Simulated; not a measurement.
Method: DFT PBE, scalar-relativistic, plane waves, PAW. All cells share a 420 eV cutoff and Γ-centred k meshes spaced at most about 0.3 Å⁻¹ (about 0.25 or finer for metals, 2π included). No spin polarisation.

All energies are static (0 K, no zero-point motion).

Question: Which of these relaxed structures of Sn2C3 is the lowest in energy?
1.

Space group R3m:H (No. 160). a = 6.799 Å, b = 6.799 Å, c = 17.883 Å, α = 90.00°, β = 90.00°, γ = 120.00°
```tsv
atom	site	symmetry	x	y	z
Sn	3a	3m	0.3333	0.6667	0.1761
Sn	9b	.m	0.1605	0.8395	0.2950
C	18c	1	0.7933	0.7931	0.0152
```

2.

Space group Pnnm (No. 58). a = 5.429 Å, b = 9.164 Å, c = 3.618 Å, α = 90.00°, β = 90.00°, γ = 90.00°
```csv
atom,site,symmetry,x,y,z
Sn,4g,..m,0.8803,0.3504,0.0000
C,2a,..2/m,0.5000,0.5000,0.5000
C,4g,..m,0.6155,0.3715,0.5000
```

Answer: 1. The other, cell 2, lies 157 meV/atom higher. Counting C atoms around Sn (those within 1.25 times the shortest such distance or 1.15 times the sum of covalent radii; the shortest distance is added where it is long for a bond; a slash parts the counts of unlike sites): cell 1 has Sn 2/12 from 4.0 Å; cell 2 has Sn 3. Cell 1 and cell 2 both hold C–C units of three or more atoms. Both come from invented guesses. The lowest form computed isn't among them: it has space group P-3m1 (No. 164), 22.4 Å³/atom and lies 0.57 eV/atom below the best shown. Even the lowest of the cells shown lies +0.72 eV/atom against the elements.

Weakly bound directions are ill-defined at this level, which has no dispersion term (R3m), and this can change margins and order among such cells. Cells relaxed within their symmetry can be saddle points. Some types were kept out of the candidates beforehand, so the set may lack a known form.
